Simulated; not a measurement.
## Mn₃AlN₄: which arrangement of Al and Mn?

Level of theory: DFT PBE, scalar-relativistic, plane waves, PAW. Settings: cutoff 420 eV, Γ-centred meshes spaced at most about 0.3 Å⁻¹, and about 0.25 Å⁻¹ or finer for metals (2π included), Gaussian smearing. Spin is collinear.

All energies are static (0 K, no zero-point motion). Each row is a relaxed arrangement of Al and Mn on shared sites of the rock salt type. The column n gives the unlike atoms among the 12 nearest shared sites, averaged over those sites; energies count from the lowest row.

| row | space group | source | atoms | n (of 12) | V (Å³/atom) | gap on mesh (eV) | moments | ΔE (meV/atom) |
| --- | --- | --- | --- | --- | --- | --- | --- | --- |
| 1 | P4/mmm (No. 123) | invented | 8 | 4.00 | 8.63 | 0 | parallel, 2.5 μB | 0.0 |
| 2 | Pm-3m (No. 221) | invented | 8 | 6.00 | 8.78 | 0 | parallel, 2.7 μB | 14.2 |
| 3 | I4/mmm (No. 139) | invented | 8 | 6.00 | 8.68 | 0 | parallel, 2.6 μB | ? |

The cell of row 3:

```cif
data_structure
_symmetry_space_group_name_H-M 'P 1'
_symmetry_Int_Tables_number 1
_cell_length_a 5.0305
_cell_length_b 5.0305
_cell_length_c 5.0305
_cell_angle_alpha 131.722
_cell_angle_beta 131.722
_cell_angle_gamma 70.668
_cell_volume 69.47
loop_
_atom_site_label
_atom_site_type_symbol
_atom_site_fract_x
_atom_site_fract_y
_atom_site_fract_z
_atom_site_occupancy
Al1 Al 0.00000 0.00000 0.00000 1
Mn1 Mn 0.75000 0.25000 0.50000 1
Mn2 Mn 0.25000 0.75000 0.50000 1
Mn3 Mn 0.50000 0.50000 0.00000 1
N1 N 0.00000 0.50000 0.50000 1
N2 N 0.50000 0.00000 0.50000 1
N3 N 0.75678 0.75678 0.00000 1
N4 N 0.24322 0.24322 0.00000 1
```

Q: Estimate the missing energy, and say where the row ranks.

A: 12.5 meV/atom, above row 1 and level, within the noise, with row 2. The energy rises with n on the whole, though n alone doesn't fix it. Row 3: Around Al lie 6 N at 2.00–2.06 Å; Mn on a site of symmetry -4m2 has 6 N at 2.05–2.06 Å; around Mn on a site of symmetry 4/mmm lie 6 N at 2.06–2.11 Å; N on a site of symmetry mmm has 4 Mn at 2.05–2.06 Å and 2 Al at 2.06 Å; 1 more site not described.

For metals, differences of a few meV/atom aren't resolved. The magnetic state reached may not be the lowest. The lowest form computed is outside the table: I-42m, 19 meV/atom below the lowest row. Only small cells were tried; in real samples the shared sites are often disordered. Some types were kept out of the candidates beforehand, so the set may lack a known form.
